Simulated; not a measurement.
Method: DFT PBE, scalar-relativistic, plane waves, PAW. All cells share a 420 eV cutoff and Γ-centred k meshes spaced at most about 0.3 Å⁻¹ (2π included). No spin polarisation.

Temperature and zero-point effects are left out.

Two relaxed structures of Sc3Ga2N5:

A.

```cif
data_structure
_symmetry_space_group_name_H-M 'R-3m:H'
_symmetry_Int_Tables_number 166
_cell_length_a 3.1376
_cell_length_b 3.1376
_cell_length_c 37.9888
_cell_angle_alpha 90.000
_cell_angle_beta 90.000
_cell_angle_gamma 120.000
_cell_volume 323.89
loop_
_atom_site_label
_atom_site_type_symbol
_atom_site_symmetry_multiplicity
_atom_site_Wyckoff_symbol
_atom_site_fract_x
_atom_site_fract_y
_atom_site_fract_z
_atom_site_occupancy
Sc1 Sc 6 c 0.00000 0.00000 0.09751 1
Sc2 Sc 3 b 0.33333 0.66667 0.16667 1
Ga1 Ga 6 c 0.00000 0.00000 0.30105 1
N1 N 6 c 0.33333 0.66667 0.06369 1
N2 N 6 c 0.66667 0.33333 0.13213 1
N3 N 3 a 0.00000 0.00000 0.00000 1
```

B.

```cif
data_structure
_symmetry_space_group_name_H-M 'I4/mmm'
_symmetry_Int_Tables_number 139
_cell_length_a 3.1674
_cell_length_b 3.1674
_cell_length_c 21.6680
_cell_angle_alpha 90.000
_cell_angle_beta 90.000
_cell_angle_gamma 90.000
_cell_volume 217.38
loop_
_atom_site_label
_atom_site_type_symbol
_atom_site_symmetry_multiplicity
_atom_site_Wyckoff_symbol
_atom_site_fract_x
_atom_site_fract_y
_atom_site_fract_z
_atom_site_occupancy
Sc1 Sc 4 e 0.50000 0.50000 0.39464 1
Sc2 Sc 2 b 0.50000 0.50000 0.00000 1
Ga1 Ga 4 e 0.50000 0.50000 0.20230 1
N1 N 4 e 0.50000 0.50000 0.29499 1
N2 N 4 e 0.00000 0.00000 0.39614 1
N3 N 2 a 0.00000 0.00000 0.00000 1
```

Problem. Which placement of the atoms is lower in energy, and by how much?

Solution. B is lower, by 3 meV/atom. The two share one framework of sites and differ in which element sits where. A has Sc and Ga ordered on rock salt sites, space group R-3m (No. 166), 10.8 Å³/atom and a gap of 0.59 eV on its mesh; B has Sc and Ga ordered on rock salt sites, space group I4/mmm (No. 139), 10.9 Å³/atom and a gap of 0.28 eV. Counting N atoms around Ga and Sc (those within 1.25 times the shortest such distance or 1.15 times the sum of covalent radii, 1.27 where that leaves under three), A and B both have Sc 6, Ga 6. Both come from invented guesses.

Kohn–Sham gaps at this level usually fall short of measured ones. Cells relaxed within their symmetry can be saddle points.
